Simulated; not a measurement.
BaO in the NiAs-type structure

The computed numbers are results of PBEsol, scalar-relativistic (no spin polarisation) in a plane-wave PAW code at 420 eV, 10×10×6 k-mesh, Gaussian smearing of 0.05 eV; PAW files: the program's generated set soft_2.

```yaml
crystal:
  lattice:
    - [3.77236, 0.00000, 0.00000]
    - [-1.88618, 3.26696, 0.00000]
    - [0.00000, 0.00000, 6.64395]
  atoms:
    - { symbol: Ba, position: [0.00000, 0.00000, 0.00000] }
    - { symbol: Ba, position: [0.00000, 0.00000, 0.50000] }
    - { symbol: O, position: [0.33333, 0.66667, 0.25000] }
    - { symbol: O, position: [0.66667, 0.33333, 0.75000] }
```

This is a trial structure: the heavier alkaline earths' oxides and chalcogenides take the rock-salt structure.

Cell and atoms are those of this level's equilibrium.

The cell has space group P6_3/mmc (read at 0.01 Å). In it the stress is 0.00, 0.00, 0.00, 0.00, 0.00, 0.00 GPa and the largest force component 0.000 eV/Å. Each change below starts from this cell, without further relaxation. Stress is in GPa, positive in compression, in the order xx, yy, zz, yz, xz, xy; energies are counted from the cell above.

Task: What happens when atom 2 (Ba) is moved by 0.08 Å along z?

Result: The energy changes by 25.5 meV per cell, and the force on it along the shift is -0.640 eV/Å (−F/u = 8.00 eV/Å²). Stress: 0.08, 0.08, 0.15, 0.00, 0.00, 0.00. The gap on the mesh goes from 2.25 eV to 2.26 eV.
| atom | Fx (eV/Å) | Fy | Fz |
| --- | --- | --- | --- |
| Ba1 | 0.000 | 0.000 | 0.610 |
| Ba2 | 0.000 | 0.000 | -0.640 |
| O3 | 0.000 | 0.000 | 0.000 |
| O4 | 0.000 | 0.000 | 0.030 |
In a harmonic crystal the energy would rise by −½F·u = ½ × 8.00 × 0.08² eV = 25.6 meV, which matches.

Task: What stress follows from an engineering strain of -2 % in xx, atoms carried along?

Result: 2.72, 1.03, 0.73, 0.00, 0.00, 0.00 GPa; the energy changes by 13.7 meV per cell. The gap on the mesh goes from 2.25 eV to 2.20 eV.
| atom | Fx (eV/Å) | Fy | Fz |
| --- | --- | --- | --- |
| Ba1 | 0.000 | 0.000 | 0.000 |
| Ba2 | 0.000 | 0.000 | 0.000 |
| O3 | 0.000 | -0.039 | 0.000 |
| O4 | 0.000 | 0.039 | 0.000 |
The change of the stress over the strain gives a clamped-atom stiffness of about 136 GPa for this component, a secant value that lies under the elastic constant in tension and over it in compression, by several per cent for each per cent of strain.
In a harmonic crystal the energy would rise by V(½Cε² − σ₀ε), with σ₀ the stress of the unstrained cell, = 13.9 meV, which matches.

Semilocal functionals underestimate band gaps, commonly by a third or more. Spin–orbit coupling, which matters for such heavy elements, is left out.

Run times: 3 timed runs behind this (PBEsol single point; inputs of 4 atoms) took 6 to 14 s of wall time each, on 4 threads (processor not recorded). The program was a development build.
